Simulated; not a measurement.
Input and command of a calculation (plane waves; scalar-relativistic PAW potentials unless the input names others):

```yaml
crystal:
  lattice:
    - [4.7251210057, 0.0, 0.0]
    - [0.0, 4.7251210057, 0.0]
    - [0.0, 0.0, 30.0]
  atoms:
    - { symbol: Sn, position: [0.0, 0.0, 0.5] }
    - { symbol: Sn, position: [0.5, 0.5, 0.5] }
    - { symbol: O, position: [0.0, 0.5, 0.5119714391] }
    - { symbol: O, position: [0.5, 0.0, 0.4880285609] }
  periodic: [true, true, false]
basis:
  ecutwfc: 420
kpoints:
  mp_grid: { grid: [8, 8, 1] }
hamiltonian:
  xc: pbe
  dispersion: d3bj
scf:
  occupations: { method: gaussian, width: 0.01 }
  max_iter: 75
output:
  forces: true
  eigenvalues: true
  stress: true
efield:
  axis: 3
  amplitude: 0.2
ecutwfc: 400
```

```bash
dft run input.yaml --threads 1 --pin off --max-ram 2560MiB --backend cpu --events-out ev --progress --plain --runs-dir out
```

Problem. What will the program do with this input?

Solution. The program refuses it, because of a keyword of another program (ecutwfc: not typed → 400). Without that key it is accepted.

Abridged log:
```
Error: YAML parse error: error: line 29 column 1: unknown field `ecutwfc`, expected one of crystal, accuracy, basis, kpoints, hamiltonian, magnetization, projection, total_charge, correlation, batch, efield, external_charges, scf, relax, neb, saddle, md, ramp, phonons, dielectric, real_time, elastic, magnetic_configurations, gw, evaluate, workflow, output, checkpoint, execution
  --> <input>:29:1
   |
27 |   axis: 3
28 |   amplitude: 0.2
29 | ecutwfc: 400
   | ^ unknown field `ecutwfc`, expected one of crystal, accuracy, basis, kpoints, hamiltonian, magnetization, projection, total_charge, correlation, batch, efield, external_charges, scf, relax, neb, saddle, md, ramp, phonons, dielectric, real_time, elastic, magnetic_configurations, gw, evaluate, workflow, output, checkpoint, execution
```